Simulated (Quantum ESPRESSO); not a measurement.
# BPt (P1) in Quantum ESPRESSO: convergence with SCF threshold

Aim: find how far SCF threshold must go before the results for BPt settle, at PBE. This setting moves, with any that are tied to it; all else stays.

Everything below comes from runs of Quantum ESPRESSO 7.5. Logs are shortened: lines on timing, memory, paths and dates and some standing lists are left out, and cuts for length are marked.

**1. The cell of the first run**

The typed cell holds 2 atoms: a = 3.204 Å, b = 3.204 Å, c = 3.204 Å, α = 119.60°, β = 119.60°, γ = 90.69°.

The cell was built by a generator and needn't be a form met in nature.

The cell isn't the ideal one: atoms moved at random, drawn with an rms of 0.15 Å.

**2. With SCF threshold 0.001 Ry**

Contents of pw.in:

```
&CONTROL
  calculation = 'scf'
  prefix = 'pwscf'
  outdir = './tmp'
  pseudo_dir = './pseudo'
  tprnfor = .true.
  tstress = .true.
  disk_io = 'nowf'
/
&SYSTEM
  ibrav = 0
  nat = 2
  ntyp = 2
  ecutwfc = 45
  ecutrho = 360
  nbnd = 16
  occupations = 'smearing'
  smearing = 'mv'
  degauss = 0.00367493
/
&ELECTRONS
  conv_thr = 0.001
  electron_maxstep = 120
  mixing_beta = 0.5
/
ATOMIC_SPECIES
B     10.8100 b_pbe_v1.4.uspp.F.UPF
Pt   195.0840 pt_pbe_v1.4.uspp.F.UPF
CELL_PARAMETERS angstrom
  -1.6113195500    1.6113195500    2.2516265200
   1.6113195500   -1.6113195500    2.2516265200
   1.6113195500    1.6113195500   -2.2516265200
ATOMIC_POSITIONS crystal
B      0.5361200000    0.5082160000   -0.0020460000
Pt     0.0244080000   -0.0417800000   -0.0023080000
K_POINTS automatic
10 10 10 0 0 0
```

Potentials or basis: GBRV 1.5 PBE.

Run with:

```sh
$ OMP_NUM_THREADS=1 pw.x -in pw.in > pw.out
```

pw.out:

```text
This program is part of the open-source Quantum ESPRESSO suite
     for quantum simulation of materials; please cite
         "P. Giannozzi et al., J. Phys.:Condens. Matter 21 395502 (2009);
         "P. Giannozzi et al., J. Phys.:Condens. Matter 29 465901 (2017);
         "P. Giannozzi et al., J. Chem. Phys. 152 154105 (2020);
     in publications or presentations arising from this work. More details at

     G-vector sticks info
     --------------------
     sticks:   dense  smooth     PW     G-vecs:    dense   smooth      PW
     Sum        1051     517    197                18257     6399    1471

     Using Slab Decomposition

     bravais-lattice index     =            0
     lattice parameter (alat)  =       6.0538  a.u.
     unit-cell volume          =     157.8034 (a.u.)^3
     number of atoms/cell      =            2
     number of atomic types    =            2
     number of electrons       =        19.00
     number of Kohn-Sham states=           16
     kinetic-energy cutoff     =      45.0000  Ry
     charge density cutoff     =     360.0000  Ry
     scf convergence threshold =      1.0E-03
     mixing beta               =       0.5000
     number of iterations used =            8  plain     mixing
     Exchange-correlation=  SLA  PW   PBX  PBC
                           (   1   4   3   4   0   0   0)

     celldm(1)=   6.053770  celldm(2)=   0.000000  celldm(3)=   0.000000
     celldm(4)=   0.000000  celldm(5)=   0.000000  celldm(6)=   0.000000

     crystal axes: (cart. coord. in units of alat)
               a(1) = (  -0.502984   0.502984   0.702861 )
               a(2) = (   0.502984  -0.502984   0.702861 )
               a(3) = (   0.502984   0.502984  -0.702861 )

     reciprocal axes: (cart. coord. in units 2 pi/alat)
               b(1) = ( -0.000000  0.994066  0.711378 )
               b(2) = (  0.994066 -0.000000  0.711378 )
               b(3) = (  0.994066  0.994066  0.000000 )

     PseudoPot. # 1 for B  read from file:
     b_pbe_v1.4.uspp.F.UPF
     Pseudo is Ultrasoft + core correction, Zval =  3.0
     Generated by new atomic code, or converted to UPF format
     Using radial grid of  781 points,  4 beta functions with:
                l(1) =   0
                l(2) =   0
                l(3) =   1
                l(4) =   1
     Q(r) pseudized with  8 coefficients,  rinner =    1.100   1.100   1.100

     PseudoPot. # 2 for Pt read from file:
     pt_pbe_v1.4.uspp.F.UPF
     Pseudo is Ultrasoft + core correction, Zval = 16.0
     Generated by new atomic code, or converted to UPF format
     Using radial grid of  985 points,  6 beta functions with:
                l(1) =   0
                l(2) =   0
                l(3) =   1
                l(4) =   1
                l(5) =   2
                l(6) =   2
     Q(r) pseudized with  8 coefficients,  rinner =    1.300   1.300   1.300
                                                       1.300   1.300

     atomic species   valence    mass     pseudopotential
     B                 3.00    10.81000     B ( 1.00)
     Pt               16.00   195.08400     Pt( 1.00)

     No symmetry found

   Cartesian axes

     site n.     atom                  positions (alat units)
         1        B      tau(   1) = (  -0.0150644   0.0130062   0.7354608  )
         2        Pt     tau(   2) = (  -0.0344524   0.0321306  -0.0105879  )

     number of k points=   504  Marzari-Vanderbilt smearing, width (Ry)=  0.0037

     Number of k-points >= 100: set verbosity='high' to print them.

     Dense  grid:    18257 G-vectors     FFT dimensions: (  40,  40,  40)

     Smooth grid:     6399 G-vectors     FFT dimensions: (  25,  25,  25)

     Initial potential from superposition of free atoms

     starting charge      18.4997, renormalised to      19.0000

     negative rho (up, down):  1.880E-01 0.000E+00
     Starting wfcs are   16 randomized atomic wfcs

     Self-consistent Calculation

     iteration #  1     ecut=    45.00 Ry     beta= 0.50
     Davidson diagonalization with overlap
     ethr =  1.00E-02,  avg # of iterations =  3.5

     negative rho (up, down):  1.724E-01 0.000E+00

     total energy              =    -215.89301028 Ry
     estimated scf accuracy    <       2.62895205 Ry

     iteration #  2     ecut=    45.00 Ry     beta= 0.50
     Davidson diagonalization with overlap
     ethr =  1.00E-02,  avg # of iterations =  2.0

     negative rho (up, down):  1.764E-01 0.000E+00

     total energy              =    -216.85836897 Ry
     estimated scf accuracy    <       1.48725501 Ry

     iteration #  3     ecut=    45.00 Ry     beta= 0.50
     Davidson diagonalization with overlap
     ethr =  7.83E-03,  avg # of iterations =  1.0

     negative rho (up, down):  1.755E-01 0.000E+00

     total energy              =    -217.04253044 Ry
     estimated scf accuracy    <       0.04158804 Ry

     iteration #  4     ecut=    45.00 Ry     beta= 0.50
     Davidson diagonalization with overlap
     ethr =  2.19E-04,  avg # of iterations =  1.6

     negative rho (up, down):  1.749E-01 0.000E+00

     total energy              =    -217.04510745 Ry
     estimated scf accuracy    <       0.00463331 Ry

     iteration #  5     ecut=    45.00 Ry     beta= 0.50
     Davidson diagonalization with overlap
     ethr =  2.44E-05,  avg # of iterations =  2.2

     negative rho (up, down):  1.746E-01 0.000E+00

     End of self-consistent calculation

     Number of k-points >= 100: set verbosity='high' to print the bands.

     the Fermi energy is    17.9514 ev

!    total energy              =    -217.04585529 Ry
     estimated scf accuracy    <       0.00008237 Ry
     smearing contrib. (-TS)   =      -0.00001976 Ry
     internal energy E=F+TS    =    -217.04583553 Ry

     The total energy is F=E-TS. E is the sum of the following terms:
     one-electron contribution =     -35.32106277 Ry
     hartree contribution      =      31.78846481 Ry
     xc contribution           =     -59.80954539 Ry
     ewald contribution        =    -153.70369218 Ry

     convergence has been achieved in   5 iterations

     negative rho (up, down):  1.746E-01 0.000E+00

     Forces acting on atoms (cartesian axes, Ry/au):

     atom    1 type  1   force =     0.00434467   -0.00422871    0.00180078
     atom    2 type  2   force =    -0.00434467    0.00422871   -0.00180078

     Total force =     0.008944     Total SCF correction =     0.003272
     SCF correction compared to forces is large: reduce conv_thr to get better values

     Computing stress (Cartesian axis) and pressure

     negative rho (up, down):  1.746E-01 0.000E+00
          total   stress  (Ry/bohr**3)                   (kbar)     P=      -15.28
  -0.00026686  -0.00006964   0.00002519          -39.26      -10.24        3.71
  -0.00006964  -0.00026718  -0.00002494          -10.24      -39.30       -3.67
   0.00002519  -0.00002494   0.00022246            3.71       -3.67       32.73

=------------------------------------------------------------------------------=
   JOB DONE.
=------------------------------------------------------------------------------=
```

Wall time 19 s (1 thread of AMD EPYC 9R45 (Zen 5), shared host); peak memory 0.2 GiB.

Results:

```yaml
Free_energy: -2953.0593 eV
Pressure: -1.5 GPa
Largest_force: 0.163 eV/Å
Band_gap_on_the_k_mesh: none (metal or under the smearing width)
```

**3. With SCF threshold 0.0001 Ry**

Edit pw.in of step 2 so:

```diff
@@ -21,3 +21,3 @@
 &ELECTRONS
-  conv_thr = 0.001
+  conv_thr = 0.0001
   electron_maxstep = 120
```

Potentials or basis: GBRV 1.5 PBE.

Run with:

```sh
$ OMP_NUM_THREADS=1 pw.x -in pw.in > pw.out
```

It took 19 s on 1 thread of AMD EPYC 9R45 (Zen 5), shared host; peak memory 0.2 GiB.

Results:

| Item | Value |
| --- | --- |
| Free energy | -2953.0593 eV |
| Pressure | -1.5 GPa |
| Largest force | 0.163 eV/Å |
| Band gap on the k mesh | none (metal or under the smearing width) |

**4. With SCF threshold 1e-05 Ry**

Edit pw.in of step 3 so:

```diff
@@ -21,3 +21,3 @@
 &ELECTRONS
-  conv_thr = 0.0001
+  conv_thr = 1d-05
   electron_maxstep = 120
```

Run with:

```sh
$ OMP_NUM_THREADS=1 pw.x -in pw.in > pw.out
```

Run time: 25 s. Hardware: 1 thread of AMD EPYC 9R45 (Zen 5), shared host; peak memory 0.2 GiB.

Results:

- Free energy: -2953.0598 eV
- Pressure: 0.8 GPa
- Largest force: 0.151 eV/Å
- Band gap on the k mesh: none (metal or under the smearing width)

**5. With SCF threshold 1e-06 Ry**

Edit pw.in of step 4 so:

```diff
@@ -21,3 +21,3 @@
 &ELECTRONS
-  conv_thr = 1d-05
+  conv_thr = 1d-06
   electron_maxstep = 120
```

Run with:

```sh
$ OMP_NUM_THREADS=1 pw.x -in pw.in > pw.out
```

It took 26 s on 1 thread of AMD EPYC 9R45 (Zen 5), shared host; peak memory 0.2 GiB.

Results:

* Free energy: -2953.0598 eV
* Pressure: 0.8 GPa
* Largest force: 0.151 eV/Å
* Band gap on the k mesh: none (metal or under the smearing width)

**6. With SCF threshold 1e-07 Ry**

Edit pw.in of step 5 so:

```diff
@@ -21,3 +21,3 @@
 &ELECTRONS
-  conv_thr = 1d-06
+  conv_thr = 1d-07
   electron_maxstep = 120
```

Potentials or basis: GBRV 1.5 PBE.

Run with:

```sh
$ OMP_NUM_THREADS=1 pw.x -in pw.in > pw.out
```

Wall time 30 s (1 thread of AMD EPYC 9R45 (Zen 5), shared host); peak memory 0.2 GiB.

Results (log left out):

* Free energy: -2953.0598 eV
* Pressure: 0.8 GPa
* Largest force: 0.151 eV/Å
* Band gap on the k mesh: none (metal or under the smearing width)

**7. With SCF threshold 1e-08 Ry**

Edit pw.in of step 6 so:

```diff
@@ -21,3 +21,3 @@
 &ELECTRONS
-  conv_thr = 1d-07
+  conv_thr = 1d-08
   electron_maxstep = 120
```

Run with:

```sh
$ OMP_NUM_THREADS=1 pw.x -in pw.in > pw.out
```

Run time: 33 s. Hardware: 1 thread of AMD EPYC 9R45 (Zen 5), shared host; peak memory 0.21 GiB.

Results (log left out):

| Property | Result |
| --- | --- |
| Free energy | -2953.0598 eV |
| Pressure | 0.7 GPa |
| Largest force | 0.151 eV/Å |
| Band gap on the k mesh | none (metal or under the smearing width) |

**8. With SCF threshold 1e-10 Ry**

Edit pw.in of step 7 so:

```diff
@@ -21,3 +21,3 @@
 &ELECTRONS
-  conv_thr = 1d-08
+  conv_thr = 1d-10
   electron_maxstep = 120
```

Run with:

```sh
$ OMP_NUM_THREADS=1 pw.x -in pw.in > pw.out
```

Run time: 38 s. Hardware: 1 thread of AMD EPYC 9R45 (Zen 5), shared host; peak memory 0.2 GiB.

It converged, with:

```yaml
Free_energy: -2953.0598 eV
Pressure: 0.7 GPa
Largest_force: 0.151 eV/Å
Band_gap_on_the_k_mesh: none (metal or under the smearing width)
```

**9. With SCF threshold 1e-12 Ry**

Edit pw.in of step 8 so:

```diff
@@ -21,3 +21,3 @@
 &ELECTRONS
-  conv_thr = 1d-10
+  conv_thr = 1d-12
   electron_maxstep = 120
```

Potentials or basis: GBRV 1.5 PBE.

Run with:

```sh
$ OMP_NUM_THREADS=1 pw.x -in pw.in > pw.out
```

Wall time 43 s (1 thread of AMD EPYC 9R45 (Zen 5), shared host); peak memory 0.2 GiB.

The run converged. Its results:

* Free energy: -2953.0598 eV
* Pressure: 0.7 GPa
* Largest force: 0.151 eV/Å
* Band gap on the k mesh: none (metal or under the smearing width)

**10. Result**

| SCF threshold | energy less the tightest run, at zero smearing (meV/atom) | pressure (GPa) | largest force (eV/Å) | SCF cycles | CPU time (s) | peak memory (GiB) |
| --- | --- | --- | --- | --- | --- | --- |
| 0.001 Ry | 0.23 | -1.53 | 0.163 | 5 | 19 | 0.2 |
| 0.0001 Ry | 0.23 | -1.53 | 0.163 | 5 | 19 | 0.2 |
| 1e-05 Ry | 0.00 | 0.84 | 0.151 | 7 | 25 | 0.2 |
| 1e-06 Ry | 0.00 | 0.84 | 0.151 | 7 | 26 | 0.2 |
| 1e-07 Ry | 0.00 | 0.79 | 0.151 | 9 | 30 | 0.2 |
| 1e-08 Ry | 0.00 | 0.73 | 0.151 | 10 | 33 | 0.21 |
| 1e-10 Ry | 0.00 | 0.73 | 0.151 | 11 | 38 | 0.2 |
| 1e-12 Ry | 0.00 | 0.73 | 0.151 | 13 | 43 | 0.2 |

Against the tightest run, the energy stays within 1 meV/atom from 0.001 Ry on; the pressure stays within 0.1 GPa from 1e-07 Ry on; the largest force stays within 0.005 eV/Å from 1e-05 Ry on. The tightest run that finished is the yardstick and may itself not be fully converged.
